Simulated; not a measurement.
Structure: ZnGeAs2, ordered on the zincblende lattice (I-42d) with 8 atoms a cell, at its r2SCAN minimum. It is tetragonal, I-42d (No. 122); conventional cell a = 5.673 Å, c = 11.201 Å, 22.53 Å³ an atom. Zn has 4 As at 2.45 Å; As has 2 Ge at 2.44 Å and 2 Zn at 2.45 Å; Ge has 4 As at 2.44 Å.

```cif
data_structure
_symmetry_space_group_name_H-M 'I-42d'
_symmetry_Int_Tables_number 122
_cell_length_a 5.6730
_cell_length_b 5.6730
_cell_length_c 11.2007
_cell_angle_alpha 90.000
_cell_angle_beta 90.000
_cell_angle_gamma 90.000
_cell_volume 360.47
loop_
_atom_site_label
_atom_site_type_symbol
_atom_site_symmetry_multiplicity
_atom_site_Wyckoff_symbol
_atom_site_fract_x
_atom_site_fract_y
_atom_site_fract_z
_atom_site_occupancy
Zn1 Zn 4 a 0.00000 0.00000 0.00000 1
As1 As 8 d 0.25105 0.25000 0.12500 1
Ge1 Ge 4 b 0.50000 0.50000 0.00000 1
```

The questions ask for values computed with an electronic-structure code on this geometry. The cell comes from a prototype generator: it can be a known phase or a hypothetical one. No magnetic order is allowed.

Q: Is there a gap with PBE, and of what kind?

A: PBE gives a direct gap of 0.19 eV at Γ.

Q: How does the gap change from PBE to PBE+SOC (6×6×6)?

A: The PBE+SOC gap is direct at Γ: 0.11 eV. The gap differs by -0.08 eV from PBE's.

Q: What does r2SCAN give for the gap (6×6×6 mesh)?

A: With r2SCAN the gap is 0.60 eV and direct, at Γ. The gap differs by +0.41 eV from PBE's.

Q: What does HSE06 give for the gap (4×4×4 mesh)?

A: The HSE06 gap is direct at Γ: 1.04 eV. The gap differs by +0.85 eV from PBE's.

Q: How does the gap change from PBE to PBE0 (4×4×4)?

A: With PBE0 the gap is 1.60 eV and direct, at Γ. The gap differs by +1.41 eV from PBE's.

Q: What do these levels agree on?

A: r2SCAN covers 49 % of the step from PBE to HSE06. Spin-orbit coupling moves the least or the direct gap by up to 0.08 eV, so it is at the margin where a tenth of an eV counts. All these functionals give a gap of the same kind, direct.

Only the levels marked +SOC include spin-orbit coupling.

Gaps or overlaps of about a tenth of an eV are at the limit of these meshes: between the points read a gap can be smaller or closed.
